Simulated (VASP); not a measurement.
Runs of VASP 6.6.1 on SbP. The cell holds a slab with vacuum, 2 atoms: a = 3.701 Å, b = 3.701 Å, c = 28.000 Å, α = 90.00°, β = 90.00°, γ = 120.00°. The cell was built by a generator and needn't be a form met in nature.

```csv
cell,k mesh,smearing,gap on the mesh (eV),largest force (eV/Å)
"P3m1, 166.12 Å³/atom",6 × 6 × 1,gaussian 0.1 eV,1.69,0.05
"P3m1, 166.12 Å³/atom",9 × 9 × 1,gaussian 0.02 eV,1.69,0.07
"P3m1, 153.53 Å³/atom",6 × 6 × 1,gaussian 0.1 eV,(a),1.95
"P3m1, 165.64 Å³/atom",9 × 9 × 1,gaussian 0.02 eV,1.67,0.05
```

Alike in all rows: task single point; level PBE+D3(BJ); potentials or basis VASP PAW PBE potentials, release 64 (P, Sb); no spin polarisation; cutoff (eV) 520.

Estimate the missing entries.

(a) 1.82.

Caveats: spin-orbit coupling is left out, which moves the levels of the heavy elements.

A k mesh can miss the band edges, and the runs leave out spin-orbit coupling on Sb.

Timing: 4 timed runs behind this (PBE+D3(BJ) single point; inputs of 2 atoms) needed 65 s to 1.8 min of wall time each, on one MPI rank of Intel Xeon Platinum 8259CL (Skylake/Cascade Lake). Launch command: `mpirun -np 1 vasp_std > vasp.out`. The hosts were shared with other jobs, which can slow a run.
